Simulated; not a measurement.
## F started in the widest void in rocksalt MgO, 65 atoms, charge +1

All numbers come from an electronic-structure code (PAW, plane waves, no spin–orbit coupling) at the single k point (¼, ¼, ¼) without its symmetry partners. The atoms were relaxed with PBEsol in a fixed cell; other functionals are single points on those atoms unless said otherwise. The valence top and gap of the host come from its small cell on a dense mesh, with the band extrema sought between the mesh points, lined up by the mean potential, PBEsol gap 4.62 eV, HSE06 gap 6.46 eV. The charge correction uses an assumed dielectric constant of 9.8.

Cell: a = 8.429 Å, b = 8.429 Å, c = 8.429 Å, α = 90.00°, β = 90.00°, γ = 90.00°.

Nearest atoms after relaxation, from the placed atom (for vacancies from the middle of the vacant sites): Mg at 2.09 Å, Mg at 2.09 Å, Mg at 2.19 Å, Mg at 2.21 Å, Mg at 2.35 Å, Mg at 2.35 Å, O at 2.46 Å, O at 2.79 Å.

Chemical potentials μ are those of reference phases of the elements at zero temperature by the same functional (the usual solids, diamond for C, grey Sn, and the molecules H2, N2, O2, F2, Cl2, Br2 and S8).

| functional | E(defect) − E(host) − Σ nμ + q·E_VBM (eV) | monopole (eV) | alignment (eV) | formation energy at E_F = VBM (eV) | moment (μB) | wall time, shared host |
| --- | --- | --- | --- | --- | --- | --- |
| PBEsol | -0.47 | 0.25 | -0.01 | -0.23 | 0 (no spin) | 50 s on NVIDIA H100 (relaxation) |

Task: Estimate the formation energy and moment that HSE06 gives on these atoms.

Result: -1.30 eV at E_F = VBM (-1.54 eV before the monopole term 0.25 eV and the alignment -0.01 eV), moment 0 (no spin).

Task: How does the monopole term follow by hand for this cubic cell?

Result: q²·α·e²/(4πε₀)/(2εL) with the Madelung constant α = 2.837 and e²/4πε₀ = 14.40 eV·Å: 1 × 2.837 × 14.40 / (2 × 9.8 × 8.429) = 0.25 eV.

HSE06 one-electron levels near the gap (the ten most localised at most), from the host's valence top, not corrected for the charge's images:

| level (eV) | spin | filling | atoms sharing it | element of the atom with most weight |
| --- | --- | --- | --- | --- |
| -0.29 | both | 2.00 | 23.7 | spread |
| -0.26 | both | 2.00 | 26.2 | spread |
| -0.03 | both | 2.00 | 32.7 | spread |
| 0.00 | both | 2.00 | 30.6 | spread |
| 0.15 | both | 2.00 | 7.7 | O |
| 0.30 | both | 2.00 | 6.7 | O |

All elements are taken at their own reference at once; growth conditions shift these energies, within the limits that competing phases set.

One k point and a cell of this size can leave errors of several tenths of an eV in such numbers.
